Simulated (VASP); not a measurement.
# CaS in VASP: work function with PBE

Aim: the work function of CaS with PBE.

All numbers are computed with VASP 6.6.1; they aren't measurements. Logs are shortened: lines on timing, memory, paths and dates and some standing lists are left out, and cuts for length are marked.

## 1. Starting point

The cell holds a slab with vacuum, 8 atoms: a = 4.043 Å, b = 4.043 Å, c = 22.577 Å, α = 90.00°, β = 90.00°, γ = 90.00°.

The cell was built by a generator and needn't be a form met in nature.

## 2. Work function, PBE

The input, INCAR:

```
  PREC = Accurate
  ENCUT = 700
  EDIFF = 1E-7
  ISMEAR = 0
  SIGMA = 0.03
  LREAL = False
  LASPH = True
  NELM = 80
  ALGO = Normal
  ISIF = 2
  LWAVE = False
  LCHARG = True
  LDIPOL = True
  IDIPOL = 3
  DIPOL = 0.5 0.5 0.500
  GGA = PE
  LVHAR = True
  LVACPOTAV = True
  KPAR = 2
```

The input, KPOINTS:

```
Automatic mesh
0
Gamma
  6 6 1
```

The input, POSCAR:

```
CaS                                     
1.0
    4.0433921200      0.0000000000      0.0000000000
    0.0000000000      4.0433921200      0.0000000000
    0.0000000000      0.0000000000     22.5773300000
  Ca              S             
     4     4
Direct
     1.0000000000000000    1.0000000000000000    0.3137830053397408
     0.5000000000000000    0.5000000000000000    0.4357157873609533
     0.0000000000000000    0.0000000000000000    0.5642842126390467
     0.5000000000000000    0.5000000000000000    0.6862169946602592
     0.5000000000000000    0.5000000000000000    0.3087948072424928
     0.0000000000000000    0.0000000000000000    0.4373263191729079
     0.5000000000000000    0.5000000000000000    0.5626736808270921
     1.0000000000000000    0.0000000000000000    0.6912051927575071
```

Potentials or basis: VASP PAW PBE potentials, release 64 (Ca_sv, S).

The run is started by

```console
$ cat potpaw_PBE.64/Ca_sv/POTCAR potpaw_PBE.64/S/POTCAR > POTCAR
$ mpirun -np 2 vasp_std > vasp.out
```

OUTCAR:

```text
PREC = Accurate
   ENCUT = 700
   EDIFF = 1E-7
   ISMEAR = 0
   LREAL = False
   LASPH = True
   NELM = 80
   ISIF = 2
   GGA = PE

 ion  position               nearest neighbor table
   1  0.000  0.000  0.314-   6 2.79   5 2.86   5 2.86   5 2.86   5 2.86
   2  0.500  0.500  0.436-   6 2.86   6 2.86   6 2.86   6 2.86   5 2.87   7 2.87
   3  0.000  0.000  0.564-   7 2.86   7 2.86   7 2.86   7 2.86   8 2.87   6 2.87
   4  0.500  0.500  0.686-   7 2.79   8 2.86   8 2.86   8 2.86   8 2.86
   5  0.500  0.500  0.309-   1 2.86   1 2.86   1 2.86   1 2.86   2 2.87
   6  0.000  0.000  0.437-   1 2.79   2 2.86   2 2.86   2 2.86   2 2.86   3 2.87
   7  0.500  0.500  0.563-   4 2.79   3 2.86   3 2.86   3 2.86   3 2.86   2 2.87
   8  0.000  0.000  0.691-   4 2.86   4 2.86   4 2.86   4 2.86   3 2.87

  LATTYP: Found a simple tetragonal cell.
 ALAT       =     4.0433921200
 C/A-ratio  =     5.5837597072

  Lattice vectors:

 A1 = (   4.0433921200,   0.0000000000,   0.0000000000)
 A2 = (   0.0000000000,   4.0433921200,   0.0000000000)
 A3 = (   0.0000000000,   0.0000000000,  22.5773300000)

Analysis of symmetry for initial positions (statically):
=====================================================================
 Subroutine PRICEL returns:
 Original cell was already a primitive cell.

 Routine SETGRP: Setting up the symmetry group for a
 simple tetragonal supercell.

 Subroutine GETGRP returns: Found 16 space group operations
 (whereof  8 operations were pure point group operations)
 out of a pool of 16 trial point group operations.

The static configuration has the point symmetry C_4v.
 The point group associated with its full space group is D_4h.

Analysis of symmetry for dynamics (positions and initial velocities):
=====================================================================
 Subroutine PRICEL returns:
 Original cell was already a primitive cell.

 Routine SETGRP: Setting up the symmetry group for a
 simple tetragonal supercell.

 Subroutine GETGRP returns: Found 16 space group operations
 (whereof  8 operations were pure point group operations)
 out of a pool of 16 trial point group operations.

The dynamic configuration has the point symmetry C_4v.
 The point group associated with its full space group is D_4h.

 Subroutine INISYM returns: Found 16 space group operations
 (whereof  8 operations are pure point group operations),
 and found     1 'primitive' translations

----------------------------------------------------------------------------------------

                                     Primitive cell

  volume of cell :     369.1172

  direct lattice vectors                    reciprocal lattice vectors
     4.043392120  0.000000000  0.000000000     0.247317097  0.000000000  0.000000000
     0.000000000  4.043392120  0.000000000     0.000000000  0.247317097  0.000000000
     0.000000000  0.000000000 22.577330000     0.000000000  0.000000000  0.044292217

  length of vectors
     4.043392120  4.043392120 22.577330000     0.247317097  0.247317097  0.044292217

  position of ions in fractional coordinates (direct lattice)
     0.000000000  0.000000000  0.313783005
     0.500000000  0.500000000  0.435715787
     0.000000000  0.000000000  0.564284213
     0.500000000  0.500000000  0.686216995
     0.500000000  0.500000000  0.308794807
     0.000000000  0.000000000  0.437326319
     0.500000000  0.500000000  0.562673681
     0.000000000  0.000000000  0.691205193

  ion indices of the primitive-cell ions
   primitive index   ion index
                 1           1
                 2           2
                 3           3
                 4           4
                 5           5
                 6           6
                 7           7
                 8           8

----------------------------------------------------------------------------------------

 KPOINTS: Automatic mesh

Automatic generation of k-mesh.
 Grid dimensions read from file:
 generate k-points for:    6    6    1

 Generating k-lattice:

  Cartesian coordinates                     Fractional coordinates (reciprocal lattice)
     0.041219516  0.000000000  0.000000000     0.166666667  0.000000000  0.000000000
     0.000000000  0.041219516  0.000000000     0.000000000  0.166666667  0.000000000
     0.000000000  0.000000000  0.044292217     0.000000000  0.000000000  1.000000000

  Length of vectors
     0.041219516  0.041219516  0.044292217

  Shift w.r.t. Gamma in fractional coordinates (k-lattice)
     0.000000000  0.000000000  0.000000000

 Subroutine IBZKPT returns following result:
 ===========================================

 Found     10 irreducible k-points:

 Following reciprocal coordinates:
            Coordinates               Weight
  0.000000  0.000000  0.000000      1.000000
  0.166667  0.000000  0.000000      4.000000
  0.333333  0.000000  0.000000      4.000000
  0.500000  0.000000  0.000000      2.000000
  0.166667  0.166667  0.000000      4.000000
  0.333333  0.166667  0.000000      8.000000
  0.500000  0.166667  0.000000      4.000000
  0.333333  0.333333  0.000000      4.000000
  0.500000  0.333333  0.000000      4.000000
  0.500000  0.500000  0.000000      1.000000
   k-points           NKPTS =     10   k-points in BZ     NKDIM =     10   number of bands    NBANDS=     38
   number of dos      NEDOS =    301   number of ions     NIONS =      8
   total plane-waves  NPLWV = 254016
   dimension x,y,z NGX =    36 NGY =   36 NGZ =  196
   dimension x,y,z NGXF=    72 NGYF=   72 NGZF=  392
   ions per type =               4   4
   NGX,Y,Z   is equivalent  to a cutoff of  14.80, 14.80, 14.43 a.u.
   NGXF,Y,Z  is equivalent  to a cutoff of  29.60, 29.60, 28.86 a.u.
 SYSTEM =  unknown system
   PREC   = accura    normal or accurate (medium, high low for compatibility)
   ISTART =      0    job   : 0-new  1-cont  2-samecut
   ICHARG =      2    charge: 1-file 2-atom 10-const
   ISPIN  =      1    spin polarized calculation?
   LNONCOLLINEAR =      F non collinear calculations
   LSORBIT =      F    spin-orbit coupling
   LASPH  =      T    aspherical Exc in radial PAW
   ENCUT  =  700.0 eV  51.45 Ry    7.17 a.u.   8.72  8.72 48.71*2*pi/ulx,y,z
   NELM   =     80;   NELMIN=  2; NELMDL= -5     # of ELM steps
   EDIFF  = 0.1E-06   stopping-criterion for ELM
   LREAL  =      F    real-space projection
   EDIFFG = 0.1E-05   stopping-criterion for IOM
   NSW    =      0    number of steps for IOM
   IBRION =     -1    ionic relax: 0-MD 1-quasi-New 2-CG
   NFREE  =      0    steps in history (QN), initial steepest desc. (CG)
   ISIF   =      2    stress and relaxation
   ISYM   =      2    0-nonsym 1-usesym 2-fastsym
   POTIM  = 0.5000    time-step for ionic-motion
   TEBEG  =    0.0;   TEEND  =   0.0 temperature during run
   PSTRESS=    0.0 pullay stress
   NELECT =      64.0000    total number of electrons
   NUPDOWN=      -1.0000    fix difference up-down
   EMIN   =  10.00;   EMAX   =-10.00  energy-range for DOS
   EFERMI =   0.00;   METHOD = LEGACY
   ISMEAR =     0;   SIGMA  =   0.03  broadening in eV -4-tet -1-fermi 0-gaus
   EFERMI_NEDOS =   21; number of points for ismear=-14 and -15
   IALGO  =     38    algorithm
   IMIX   =      4    mixing-type and parameters
     AMIX     =   0.40;   BMIX     =  1.00
     AMIX_MAG =   1.60;   BMIX_MAG =  1.00
  volume/ion in A,a.u.               =      46.14       311.37
  Fermi-wavevector in a.u.,A,eV,Ry     =   0.912879  1.725092 11.338398  0.833349
  Thomas-Fermi vector in A             =   2.037326
   LORBIT       =      0    0 simple, 1 ext, 2 COOP (PROOUT), +10 PAW based schemes
   GGA     = PE    functional components
   LHFCALC =     F    Hartree Fock is set to
   AEXX    =    0.0000 exact exchange contribution
   IVDW    =     0    specifies the selected vdW correction
   LEPSILON=     F    determine dielectric tensor
   LRPA    =     F    only Hartree local field effects (RPA)
 non-spin polarized calculation
 Gauss-broadening in eV      SIGMA  =   0.03
  energy-cutoff  :      700.00
  volume of cell :      369.12
 maximum number of plane-waves:     15593
 NGX is ok and might be reduce to    36
   NGX = 17   NGY = 17   NGZ = 97

 dipolmoment           0.000000      0.000000      0.000000 electrons x Angstroem

 number of electron      63.9999993 magnetization

 dipolmoment           0.000000      0.000000     -0.000000 electrons x Angstroem

 Free energy of the ion-electron system (eV)
  ---------------------------------------------------
  ext. energy  EPLUGINS =         0.00000000
  ---------------------------------------------------
  free energy    TOTEN  =       -40.59591794 eV

  energy without entropy =      -40.59591794  energy(sigma->0) =      -40.59591794

 E-fermi :  -0.8476     XC(G=0):  -5.2432

 val. band max:       -1.0640004513   @ k =   0.0000   0.0000   0.0000
 cond. band min:       1.4316101280   @ k =   0.0000   0.0000   0.0000
 fundamental gap:      2.4956105793
 Fermi energy:        -0.8475668067

 k-point     1 :       0.0000    0.0000    0.0000
  band No.  band energies     occupation
      1     -40.5758      2.00000
      2     -40.5758      2.00000
      3     -40.2718      2.00000
      4     -40.2654      2.00000
      5     -21.6914      2.00000
      6     -21.6909      2.00000
[... 30 lines left out ...]
     37       2.7051      0.00000
     38       2.9100      0.00000

 k-point     2 :       0.1667    0.0000    0.0000
  band No.  band energies     occupation
      1     -40.5749      2.00000
      2     -40.5749      2.00000
      3     -40.2705      2.00000
      4     -40.2649      2.00000
      5     -21.6905      2.00000
      6     -21.6898      2.00000
[... 30 lines left out ...]
     37       2.9950      0.00000
     38       3.3070      0.00000

 k-point     3 :       0.3333    0.0000    0.0000
  band No.  band energies     occupation
      1     -40.5732      2.00000
      2     -40.5732      2.00000
      3     -40.2675      2.00000
      4     -40.2643      2.00000
      5     -21.6889      2.00000
      6     -21.6880      2.00000
[... 30 lines left out ...]
     37       3.8113      0.00000
     38       3.9116      0.00000

 k-point     4 :       0.5000    0.0000    0.0000
  band No.  band energies     occupation
      1     -40.5723      2.00000
      2     -40.5723      2.00000
      3     -40.2650      2.00000
      4     -40.2650      2.00000
      5     -21.6878      2.00000
      6     -21.6878      2.00000
[... 30 lines left out ...]
     37       4.4318      0.00000
     38       4.4548      0.00000

 k-point     5 :       0.1667    0.1667    0.0000
  band No.  band energies     occupation
      1     -40.5741      2.00000
      2     -40.5741      2.00000
      3     -40.2692      2.00000
      4     -40.2644      2.00000
      5     -21.6891      2.00000
      6     -21.6884      2.00000
[... 30 lines left out ...]
     37       3.0241      0.00000
     38       3.4866      0.00000

 k-point     6 :       0.3333    0.1667    0.0000
  band No.  band energies     occupation
      1     -40.5724      2.00000
      2     -40.5724      2.00000
      3     -40.2664      2.00000
      4     -40.2637      2.00000
      5     -21.6866      2.00000
      6     -21.6859      2.00000
[... 30 lines left out ...]
     37       3.8855      0.00000
     38       3.9442      0.00000

 k-point     7 :       0.5000    0.1667    0.0000
  band No.  band energies     occupation
      1     -40.5715      2.00000
      2     -40.5715      2.00000
      3     -40.2642      2.00000
      4     -40.2642      2.00000
      5     -21.6852      2.00000
      6     -21.6852      2.00000
[... 30 lines left out ...]
     37       4.1044      0.00000
     38       4.1044      0.00000

 k-point     8 :       0.3333    0.3333    0.0000
  band No.  band energies     occupation
      1     -40.5707      2.00000
      2     -40.5707      2.00000
      3     -40.2641      2.00000
      4     -40.2625      2.00000
      5     -21.6821      2.00000
      6     -21.6819      2.00000
[... 30 lines left out ...]
     37       3.8445      0.00000
     38       4.1255      0.00000

 k-point     9 :       0.5000    0.3333    0.0000
  band No.  band energies     occupation
      1     -40.5699      2.00000
      2     -40.5699      2.00000
      3     -40.2625      2.00000
      4     -40.2625      2.00000
      5     -21.6799      2.00000
      6     -21.6799      2.00000
[... 30 lines left out ...]
     37       4.1508      0.00000
     38       4.1509      0.00000

 k-point    10 :       0.5000    0.5000    0.0000
  band No.  band energies     occupation
      1     -40.5691      2.00000
      2     -40.5691      2.00000
      3     -40.2616      2.00000
      4     -40.2616      2.00000
      5     -21.6774      2.00000
      6     -21.6774      2.00000
[... 30 lines left out ...]
     37       4.2439      0.00000
     38       4.2440      0.00000

------------------------ aborting loop because EDIFF is reached ----------------------------------------

  FORCE on cell =-STRESS in cart. coord.  units (eV):
  Direction    XX          YY          ZZ          XY          YZ          ZX
  --------------------------------------------------------------------------------------
  -------------------------------------------------------------------------------------
  Total       -2.1870995     -2.1870995      0.0282389      0.0000000      0.0000000      0.0000000
  in kB       -9.4932480     -9.4932480      0.1225728      0.0000000      0.0000000      0.0000000
  external PRESSURE =      -6.2879744 kB  Pullay stress =       0.0000000 kB

 VOLUME and BASIS-vectors are now :
 -----------------------------------------------------------------------------
  energy-cutoff  :      700.00
  volume of cell :      369.12
      direct lattice vectors                 reciprocal lattice vectors
     4.043392120  0.000000000  0.000000000     0.247317097  0.000000000  0.000000000
     0.000000000  4.043392120  0.000000000     0.000000000  0.247317097  0.000000000
     0.000000000  0.000000000 22.577330000     0.000000000  0.000000000  0.044292217

 POSITION                                       TOTAL-FORCE (eV/Angst)
 -----------------------------------------------------------------------------------
      0.00000      0.00000      7.08438         0.000000      0.000000     -0.006937
      2.02170      2.02170      9.83730         0.000000      0.000000     -0.005896
      0.00000      0.00000     12.74003         0.000000      0.000000      0.005896
      2.02170      2.02170     15.49295        -0.000000     -0.000000      0.006937
      2.02170      2.02170      6.97176         0.000000      0.000000      0.003549
      0.00000      0.00000      9.87366         0.000000      0.000000      0.002737
      2.02170      2.02170     12.70367         0.000000     -0.000000     -0.002737
      0.00000      0.00000     15.60557         0.000000      0.000000     -0.003549
 -----------------------------------------------------------------------------------
    total drift:                                0.000000      0.000000     -0.000000

  FREE ENERGIE OF THE ION-ELECTRON SYSTEM (eV)
  ---------------------------------------------------
  free  energy   TOTEN  =       -40.5959179378 eV

  energy  without entropy=      -40.5959179378  energy(sigma->0) =      -40.59591794

 vacuum level on the upper side and lower side of the slab         3.820         3.820
```

Run time: 2.6 min. Hardware: 2 MPI ranks of Intel Xeon 6975P-C (Granite Rapids), shared host; peak memory 0.65 GiB.

What came out:

- Free energy: -40.5959 eV
- Largest force: 0.007 eV/Å
- Band gap on the k mesh: 2.50 eV, direct
- Ionisation potential of the upper face: 4.88 eV

Forces on the atoms (eV/Å):
```
Ca   0.000  0.000 -0.007
Ca   0.000  0.000 -0.006
Ca   0.000  0.000  0.006
Ca   0.000  0.000  0.007
S    0.000  0.000  0.004
S    0.000  0.000  0.003
S    0.000  0.000 -0.003
S    0.000  0.000 -0.004
```
